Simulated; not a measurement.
Level of theory: DFT PBE, scalar-relativistic, plane waves, PAW. Settings: cutoff 420 eV, Γ-centred meshes spaced at most about 0.3 Å⁻¹, and about 0.25 Å⁻¹ or finer for metals (2π included), Gaussian smearing. No spin polarisation.

These are static total energies at zero pressure.

Two forms of Sc2GaAs3 were relaxed alike.

A.

```cif
data_structure
_symmetry_space_group_name_H-M 'Immm'
_symmetry_Int_Tables_number 71
_cell_length_a 3.8675
_cell_length_b 5.4621
_cell_length_c 11.7807
_cell_angle_alpha 90.000
_cell_angle_beta 90.000
_cell_angle_gamma 90.000
_cell_volume 248.86
loop_
_atom_site_label
_atom_site_type_symbol
_atom_site_symmetry_multiplicity
_atom_site_Wyckoff_symbol
_atom_site_fract_x
_atom_site_fract_y
_atom_site_fract_z
_atom_site_occupancy
Sc1 Sc 4 i 0.00000 0.00000 0.66704 1
Ga1 Ga 2 a 0.00000 0.00000 0.00000 1
As1 As 4 j 0.00000 0.50000 0.66422 1
As2 As 2 d 0.00000 0.50000 0.00000 1
```

B.

```cif
data_structure
_symmetry_space_group_name_H-M 'P-3m1'
_symmetry_Int_Tables_number 164
_cell_length_a 3.8389
_cell_length_b 3.8389
_cell_length_c 9.6126
_cell_angle_alpha 90.000
_cell_angle_beta 90.000
_cell_angle_gamma 120.000
_cell_volume 122.68
loop_
_atom_site_label
_atom_site_type_symbol
_atom_site_symmetry_multiplicity
_atom_site_Wyckoff_symbol
_atom_site_fract_x
_atom_site_fract_y
_atom_site_fract_z
_atom_site_occupancy
Sc1 Sc 2 d 0.66667 0.33333 0.66549 1
Ga1 Ga 1 a 0.00000 0.00000 0.00000 1
As1 As 1 b 0.00000 0.00000 0.50000 1
As2 As 2 d 0.66667 0.33333 0.16012 1
```

**Question.** Which arrangement of the elements on these sites is preferred, and by what margin?

**Answer.** B is lower, by 18 meV/atom. The two share one framework of sites and differ in which element sits where. A has Sc and Ga ordered on rock salt sites, space group Immm (No. 71), 20.7 Å³/atom and no gap on its mesh; B has Sc and Ga ordered on rock salt sites, space group P-3m1 (No. 164), 20.4 Å³/atom and no gap. Counting As atoms around Ga and Sc (those within 1.25 times the shortest such distance or 1.15 times the sum of covalent radii, 1.27 where that leaves under three), A and B both have Sc 6, Ga 6. Both come from invented guesses. The lowest form computed isn't among them: it has Sc and Ga ordered on rock salt sites, space group I4/mmm (No. 139), 20.8 Å³/atom and lies 43 meV/atom below the best shown.

For metals, differences of a few meV/atom aren't resolved. Cells relaxed within their symmetry can be saddle points.
